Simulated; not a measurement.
Bands of TiTe

```
CELL_PARAMETERS angstrom
3.63259 0.00000 0.00000
-1.81629 3.14591 0.00000
0.00000 0.00000 8.93637
ATOMIC_POSITIONS crystal
Ti 0.33333 0.66667 0.03535
Ti 0.66667 0.33333 0.53535
Te 0.33333 0.66667 0.34065
Te 0.66667 0.33333 0.84065
```

Atoms are numbered in the order listed.

The structure comes from a relaxation in the same program, started in the wurtzite type, and has space group P6_3mc. Whether it is a known phase or the ground state wasn't checked.

Spin–orbit coupling is left out, though it moves levels of the heavy atoms by tenths of an eV or more.

These are results of an electronic-structure code, DFT, PBE, all-electron LAPW, scalar-relativistic, not measurements.

Numerical set-up: a Γ-centred 8×8×5 k mesh, Fermi–Dirac smearing of 0.05 eV, basis error target 1 meV/atom, no spin polarisation.

Points in fractions of the reciprocal vectors of this cell: Γ (0, 0, 0), M (0.5, 0, 0), K (0.333, 0.333, 0), A (0, 0, 0.5), L (0.5, 0, 0.5), H (0.333, 0.333, 0.5). The path joins them by straight lines in the order Γ–M–K–Γ–A–L–H–A–L; legs that retrace an earlier one aren't tabulated. Energies are in eV from the Fermi level.

**Question.** Is there a gap?

**Answer.** None at this level of theory (metallic, semimetallic, or a small gap that the functional closes).

**Question.** List the levels between -5 and 2 eV at the symmetry points.

**Answer.** 
Γ: -3.94, -1.07 (×2), -0.71 (×2), -0.67, -0.38, 0.57 (×2), 0.81 (×2)
M: -3.70, -3.16, -1.93, -1.29, -0.76, -0.52, 0.18, 0.59, 1.22, 1.51, 1.55, 1.77
K: -4.29, -4.19, -4.15 (×2), -3.20 (×2), -0.24, -0.04, 0.32 (×2), 0.97, 1.38 (×2)
A: -4.95 (×2), -0.91 (×4), -0.41 (×2), 0.67 (×4)
L: -3.38 (×2), -1.66 (×2), -0.64 (×2), 0.37 (×2), 1.50 (×2), 1.86 (×2)
H: -4.25 (×2), -4.24 (×2), -3.02 (×2), -0.17 (×2), 0.11 (×2), 1.50 (×4)

Time and hardware: the run behind this (4 atoms in its input) took 2 min (wall time) on one thread (processor not recorded). The command was `dft run input.yaml --threads 1 --pin off --max-ram 3072MiB --backend cpu --events-out ev --progress --plain --runs-dir out`. The program was a development build.
